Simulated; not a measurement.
Method: DFT PBE, scalar-relativistic, plane waves, PAW. Cutoff 420 eV, Γ-centred meshes of about 0.25 Å⁻¹ or finer for metals and 0.3 Å⁻¹ for insulators (2π included), Gaussian smearing. No spin polarisation.

This relaxed LaLu2N3 cell comes from a structure search over trial cells.

```cif
data_structure
_symmetry_space_group_name_H-M 'P-3m1'
_symmetry_Int_Tables_number 164
_cell_length_a 3.4828
_cell_length_b 3.4828
_cell_length_c 8.6265
_cell_angle_alpha 90.000
_cell_angle_beta 90.000
_cell_angle_gamma 120.000
_cell_volume 90.62
loop_
_atom_site_label
_atom_site_type_symbol
_atom_site_symmetry_multiplicity
_atom_site_Wyckoff_symbol
_atom_site_fract_x
_atom_site_fract_y
_atom_site_fract_z
_atom_site_occupancy
La1 La 1 a 0.00000 0.00000 0.00000 1
Lu1 Lu 2 d 0.66667 0.33333 0.65692 1
N1 N 1 b 0.00000 0.00000 0.50000 1
N2 N 2 d 0.66667 0.33333 0.18693 1
```

**Question.** Is it a true minimum?

**Answer.** As far as tested, yes. The phonons on a 2×2×1 q mesh of the computed 6-atom cell show no imaginary mode. (Phonon run: 12×12×4 k mesh, Gaussian smearing of 0.10 eV.) After random moves of the atoms it relaxes back. The optical modes at Γ run from 62 to 531 cm⁻¹. Around La lie 6 N at 2.58 Å, 6 La at 3.48 Å and 6 Lu at 3.58 Å; Lu is surrounded by 6 N at 2.42 Å, 9 Lu at 3.37–3.48 Å and 3 La at 3.58 Å; N on a site of symmetry -3m is surrounded by 6 Lu at 2.42 Å; N on a site of symmetry 3m is surrounded by 3 Lu at 2.42 Å and 3 La at 2.58 Å. The phonon run warned that its eigensolver hadn't fully converged.

Phonons of metals hang on the k mesh and the smearing.

Wall time of the runs, where recorded: PBE cell relaxation (6 atoms), 2.7 min on one thread; PBE phonon run, 9.3 min on 3 threads. They ran on Intel Xeon at 2.7 GHz. Launch command of the longer: `dft run input.yaml --threads 3 --pin off --max-ram 7680MiB --backend cpu --events-out ev --progress --plain --runs-dir out`. The times give a sense of scale, and aren't a controlled comparison. The hosts were shared, so the times are rough. The program was a development build.
